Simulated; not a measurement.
# CsCl-type ZrCu

Level of theory: DFT, PBE, scalar-relativistic, no spin polarisation; plane waves to 420 eV with PAW datasets, Γ-centred 10×10×10 mesh, 0.05 eV Gaussian smearing; PAW files: the program's generated set soft_2.

```
CELL_PARAMETERS angstrom
3.27054 0.00000 0.00000
0.00000 3.27054 0.00000
0.00000 0.00000 3.27054
ATOMIC_POSITIONS crystal
Zr 0.00000 0.00000 0.00000
Cu 0.50000 0.50000 0.50000
```

The cell came from substitution into a structure type; no database entry of this phase was matched, which doesn't show that none exists.

Q: Which orbitals carry the states at the Fermi level, and how many states are there?

A: Within 0.1 eV of it: Zr 4d 85 %, Cu 3d 13 % (shares among the projected shells; no valence p shell of Zr is among them; no valence p shell of Cu is among them). The density of states at the Fermi level is about 3.2 states/eV per cell, averaged over 0.3 eV.

Density of states (tetrahedra, averaged over 0.4 eV; states/eV per cell of 2 atoms; energy in eV from the Fermi level; projections on Löwdin-orthogonalised atomic orbitals, summed over sites):

```tsv
E	total	Cu 3d	Zr 4d	Cu 4s	Zr 5s	Zr 4p
-5.65	0.3	0.0	0.0	0.1	0.1	0.0
-5.25	0.4	0.0	0.0	0.1	0.2	0.0
-4.85	0.6	0.1	0.1	0.2	0.2	0.0
-4.45	1.6	0.4	0.5	0.5	0.2	0.0
-4.05	1.8	0.8	0.5	0.3	0.1	0.0
-3.65	5.4	4.2	0.8	0.1	0.2	0.0
-3.25	10.0	9.1	0.7	0.1	0.0	0.0
-2.85	7.0	6.4	0.3	0.1	0.1	0.0
-2.45	1.9	1.2	0.3	0.2	0.1	0.0
-2.05	1.0	0.6	0.3	0.1	0.0	0.0
-1.65	0.8	0.2	0.4	0.1	0.1	0.0
-1.25	1.3	0.2	0.7	0.1	0.2	0.0
-0.85	1.6	0.3	0.9	0.1	0.2	0.0
-0.45	1.7	0.2	1.2	0.0	0.1	0.0
-0.05	3.1	0.4	2.4	0.0	0.0	0.0
0.35	1.1	0.1	0.8	0.0	0.0	0.0
0.75	1.4	0.1	1.0	0.1	0.0	0.0
1.15	2.0	0.1	1.7	0.0	0.1	0.0
1.55	1.4	0.0	1.2	0.0	0.1	0.0
1.95	1.8	0.1	1.5	0.0	0.1	0.0
2.35	1.5	0.1	1.2	0.0	0.1	0.0
2.75	2.1	0.1	1.7	0.0	0.1	0.0
3.15	2.3	0.1	1.8	0.1	0.1	0.0
3.55	1.5	0.0	1.2	0.0	0.1	0.0
3.95	0.6	0.0	0.3	0.0	0.1	0.0
4.35	0.3	0.0	0.1	0.1	0.0	0.0
4.75	0.2	0.0	0.1	0.0	0.0	0.0
5.15	1.0	0.0	0.5	0.1	0.2	0.0
```

With 31 valence electrons in the calculation's cell and no magnetic order, the bands, two electrons each, can't all be full or empty: band theory demands a metal. (Only strong correlation, outside this picture, could make a Mott insulator of it.)

Cost: the PBE single point behind this (2 atoms in its input) took 8.6 s (wall time) on 2 threads of Arm Neoverse V1, with a peak memory of 0.35 GiB. The command was `dft run input.yaml --threads 2 --pin off --max-ram 2662MiB --backend cpu --events-out ev --progress --plain --runs-dir out`. The host was shared, so the time is rough. The program was a development build.
